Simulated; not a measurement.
**Structure types of CdTe compared at 10 GPa**

Structure types of CdTe are relaxed in primitive cells with their symmetry kept at 10 GPa, on PAW files; LAPW relaxes the small cells further and takes the PAW cell for the others (marked *). The enthalpy is E + pV at zero temperature, without zero-point motion. Only the types listed were tried, and differences under about 5 meV/atom are mesh noise. The real phase may be another.

All numbers are PBE results (scalar-relativistic) from the program, with Fermi–Dirac smearing of 0.05 eV, no spin polarisation. Methods: LAPW: all electrons, basis error target 0.5 meV/atom; PAW: frozen-core files, cutoff 420 eV.

k meshes: rocksalt 12×12×12, CsCl 12×12×12, zincblende 11×11×11, wurtzite 9×9×5, NiAs 9×9×5.

Spin–orbit coupling is left out, which matters for the heavy atoms.

```json
{"start type": "rocksalt", "ends as": "rocksalt, Fm-3m", "a, b, c (Å)": "5.827, 5.827, 5.827", "V (Å³/atom)": "24.74", "H − H(lowest), LAPW (meV/atom)": "0.0"}
{"start type": "CsCl", "ends as": "CsCl, Pm-3m", "a, b, c (Å)": "3.597, 3.597, 3.597", "V (Å³/atom)": "23.28", "H − H(lowest), LAPW (meV/atom)": "263.2"}
{"start type": "zincblende", "ends as": "zincblende, F-43m", "a, b, c (Å)": "6.226, 6.226, 6.226", "V (Å³/atom)": "30.16", "H − H(lowest), LAPW (meV/atom)": "?"}
{"start type": "wurtzite*", "ends as": "wurtzite, P6_3mc", "a, b, c (Å)": "4.378, 4.378, 7.264", "V (Å³/atom)": "30.14", "H − H(lowest), LAPW (meV/atom)": "215.6"}
{"start type": "NiAs*", "ends as": "NiAs, P6_3/mmc", "a, b, c (Å)": "4.093, 4.093, 6.890", "V (Å³/atom)": "24.99", "H − H(lowest), LAPW (meV/atom)": "?"}
```

Task: Give the missing entry: row "NiAs*", column "H − H(lowest), LAPW (meV/atom)".

Result: 40.9.

Task: What belongs in the row "zincblende", column "H − H(lowest), LAPW (meV/atom)"?

Result: 211.3.

Task: Split the lead of rocksalt over NiAs into energy and pV.

Result: For NiAs less rocksalt: ΔE = +24.8 meV/atom, and p·ΔV = 10 GPa × +0.2580 Å³ × 6.242 meV/(GPa·Å³) = +16.1 meV/atom, together 40.9 meV/atom. rocksalt wins on both counts.

Run times: 10 timed runs behind this (inputs of 2 to 4 atoms) needed 8.2 to 71 s of wall time each (median 21 s), on one thread of Intel Xeon 6975P-C (Granite Rapids). Launch command: `dft run input.yaml --threads 1 --pin off --max-ram 3584MiB --backend cpu --events-out ev --progress --plain --runs-dir out`. The hosts were shared with other jobs. The program was a development build.
